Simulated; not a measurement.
## LaOF: energy above given cell and pressure against volume ratio

Results calculated with an electronic-structure code, not measured. Plane-wave density functional theory, PAW datasets, Gaussian smearing 0.05 eV: equation of state, the given zero-pressure cell scaled in volume with shape and atoms relaxed.

The cell before it is scaled or strained (space group P4/nmm, No. 129):
```
cell vectors (Å)
   3.8853     0.0000     0.0000
   0.0000     3.8853     0.0000
   0.0000     0.0000     5.9385
atoms (fractions of the cell vectors)
La  0.50000  0.00000  0.21150
La  0.00000  0.50000  0.78850
O   0.00000  0.00000  0.00000
O   0.50000  0.50000  0.00000
F   0.50000  0.00000  0.61830
F   0.00000  0.50000  0.38170
```

Settings of every row: functional LDA; exact exchange fraction 0; fraction rule fixed; exchange screening 0 Å⁻¹; dispersion none; spin treatment none; moment partition spheres; spin axis none; wave cutoff 420 eV; k mesh 6x6x4.

Atom hubbard u: 0 on all atoms.

Limits: no spin-orbit coupling, which matters for these elements.

```csv
row,volume ratio,V (Å³/atom),energy above given cell (meV per atom),pressure (GPa)
1,0.96,14.343,7.48,4.2
2,0.98,14.642,1.78,1.95
3,1,14.941,0,-0.04
4,1.02,15.24,?,?
5,1.04,15.539,6.53,-3.34
```

Question: what energy above given cell and pressure should row 4 give?

Worked fit of energy above given cell. Take u = (V_r/V)^(2/3) − 1 with V_r = 14.791 Å³ an atom, which is twice the finite (Eulerian) strain; such expansions in the strain, on which the Birch-Murnaghan equation of state is built, carry the rest volume and the bulk modulus. The shown rows have u = 0.02072, 0.00677, -0.0067, -0.03235. Least squares give energy above given cell = 0.436 + 133.5 × u + 9952.2 × u² meV per atom; a straight line predicts inner rows, each left out in turn, worse (root mean square 4.4 against 0.031 meV per atom). The rows lie off it by 0.01, -0.02, 0.01, 0.00. Its lowest point lies at u = -0.0067, or V = 14.94 Å³ an atom, and the curvature there gives the bulk modulus with shape and atoms relaxed, B = (4/9)(1 + u)² E″(u)/V = 93.6 GPa. The withheld row has u = -0.01974, so the fit gives 0.436 + 133.5 × (-0.01974) + 9952.2 × (-0.01974)² = 1.68 meV per atom.

The calculation gave 1.73 meV per atom. The fit lies 0.05 meV per atom (2.9 % of the value, 0.67 % of the column's range) below it; its largest miss of a shown row is 0.02 meV per atom.

Worked fit of pressure. Take u = (V_r/V)^(2/3) − 1 with V_r = 14.791 Å³ an atom, which is twice the finite (Eulerian) strain; such expansions in the strain, on which the Birch-Murnaghan equation of state is built, carry the rest volume and the bulk modulus. The shown rows have u = 0.02072, 0.00677, -0.0067, -0.03235. Least squares give pressure = 0.928 + 147.77 × u + 490 × u² GPa; a straight line predicts inner rows, each left out in turn, worse (root mean square 0.22 against 0.0011 GPa). All shown rows lie on it to the printed digit. The pressure vanishes at u = -0.0064, or V = 14.93 Å³ an atom, and there the bulk modulus with shape and atoms relaxed is B = −V dP/dV = (2/3)(1 + u) dP/du = 93.7 GPa. The withheld row has u = -0.01974, so the fit gives 0.928 + 147.77 × (-0.01974) + 490 × (-0.01974)² = -1.80 GPa.

The calculation gave -1.8 GPa. The fit meets it to the printed digit.

Cost: 5 of the runs behind this (LDA fixed-volume relaxation; inputs of 6 atoms) took 2.1 to 8 s of wall time each (median 7.2 s), on 8 threads of Arm Neoverse V1. Launch command: `dft run input.yaml --threads 8 --pin off --max-ram 12288MiB --backend cpu --events-out ev --progress --plain --runs-dir out`. The hosts were shared with other jobs. The program was a development build.
